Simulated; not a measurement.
NaYSe2, ordered on the rocksalt lattice (R-3m) with 4 atoms a cell (r2SCAN geometry), in the program:

```cif
data_structure
_symmetry_space_group_name_H-M 'R-3m:H'
_symmetry_Int_Tables_number 166
_cell_length_a 4.1330
_cell_length_b 4.1330
_cell_length_c 20.7743
_cell_angle_alpha 90.000
_cell_angle_beta 90.000
_cell_angle_gamma 120.000
_cell_volume 307.31
loop_
_atom_site_label
_atom_site_type_symbol
_atom_site_symmetry_multiplicity
_atom_site_Wyckoff_symbol
_atom_site_fract_x
_atom_site_fract_y
_atom_site_fract_z
_atom_site_occupancy
Na1 Na 3 a 0.00000 0.00000 0.00000 1
Y1 Y 3 b 0.33333 0.66667 0.16667 1
Se1 Se 6 c 0.00000 0.00000 0.24371 1
```

G0W0@PBE with 385 empty bands, a screening cutoff of 140 eV and a 4×4×4 mesh (PAW, contour deformation) gives 3.118 eV over the mesh points, from a PBE gap of 1.852 eV; it sums over 411 bands with 361 plane waves in the screening and a wave cutoff of 420 eV. The G0W0 figures hold for the stated bands, cutoff and mesh and aren't extrapolated. (Calculated; spin-unpolarised; the phase may be known or hypothetical.)

Problem. Estimate the gap with starting point HSE06.

Solution. 3.492 eV (+0.374 eV), from a Kohn-Sham gap of 2.725 eV.

Problem. Estimate the gap with empty bands 166, screening cutoff 80 eV.

Solution. 2.982 eV (-0.136 eV), from a Kohn-Sham gap of 1.852 eV.

The runs are scalar-relativistic, without spin-orbit coupling.

Time and hardware: 3 timed runs behind this (inputs of 4 atoms) took 2.2 to 15 min of wall time each, on 2 threads of Arm Neoverse V1. Launch command: `dft run input.yaml --threads 2 --pin off --max-ram 3686MiB --backend cpu --events-out ev --progress --plain --runs-dir out`. The hosts were shared with other jobs. The program was a development build.
